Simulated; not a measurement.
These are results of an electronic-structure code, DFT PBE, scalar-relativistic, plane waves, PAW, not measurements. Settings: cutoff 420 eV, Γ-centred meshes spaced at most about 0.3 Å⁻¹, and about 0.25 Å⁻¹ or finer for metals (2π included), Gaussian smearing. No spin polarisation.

Temperature and zero-point effects are left out.

Question: Order these relaxed structures of MgTeSe3 by energy, lowest first, with the energy over the lowest of them.
A.

Space group Pm-3m (No. 221). a = 5.335 Å, b = 5.335 Å, c = 5.335 Å, α = 90.00°, β = 90.00°, γ = 90.00°
| atom | site | symmetry | x | y | z |
| --- | --- | --- | --- | --- | --- |
| Mg | 1a | m-3m | 0.0000 | 0.0000 | 0.0000 |
| Te | 1b | m-3m | 0.5000 | 0.5000 | 0.5000 |
| Se | 3c | 4/mm.m | 0.5000 | 0.5000 | 0.0000 |

B.

Space group Pm-3m (No. 221). a = 5.023 Å, b = 5.023 Å, c = 5.023 Å, α = 90.00°, β = 90.00°, γ = 90.00°
```csv
atom,site,symmetry,x,y,z
Mg,1b,m-3m,0.5000,0.5000,0.5000
Te,1a,m-3m,0.0000,0.0000,0.0000
Se,3c,4/mm.m,0.0000,0.5000,0.5000
```

C.

Space group P-6m2 (No. 187). a = 4.545 Å, b = 4.545 Å, c = 9.135 Å, α = 90.00°, β = 90.00°, γ = 120.00°
| atom | site | symmetry | x | y | z |
| --- | --- | --- | --- | --- | --- |
| Mg | 1a | -6m2 | 0.0000 | 0.0000 | 0.0000 |
| Te | 1f | -6m2 | 0.6667 | 0.3333 | 0.5000 |
| Se | 2h | 3m. | 0.3333 | 0.6667 | 0.8640 |
| Se | 1b | -6m2 | 0.0000 | 0.0000 | 0.5000 |

Answer: C (0 meV/atom), B (242 meV/atom), A (326 meV/atom). Forms: C P-6m2; B cubic perovskite type, Pm-3m; A cubic perovskite type, Pm-3m. Counting Se atoms around Mg and Te (those within 1.25 times the shortest such distance or 1.15 times the sum of covalent radii, 1.27 where that leaves under three; the shortest distance is added where it exceeds 1.18 times the sum of covalent radii): C has Mg 6, Te 3; B has Mg 6, Te 12 from 3.6 Å; A has Mg 12 from 3.8 Å, Te 6. C holds Se–Se pairs (shortest 2.48 Å) (bonds between like non-metal atoms; other contacts aren't counted). All come from invented guesses. The lowest form computed isn't among them: it has space group P4mm (No. 99), 36.1 Å³/atom and lies 155 meV/atom below the best shown.

Weakly bound directions are ill-defined at this level, which has no dispersion term (P-6m2), and this can change margins and order among such cells. Spin–orbit coupling, which can matter for Te, is left out. Cells relaxed within their symmetry can be saddle points. Some candidate types were left out of the draw beforehand, so a known form may be missing.
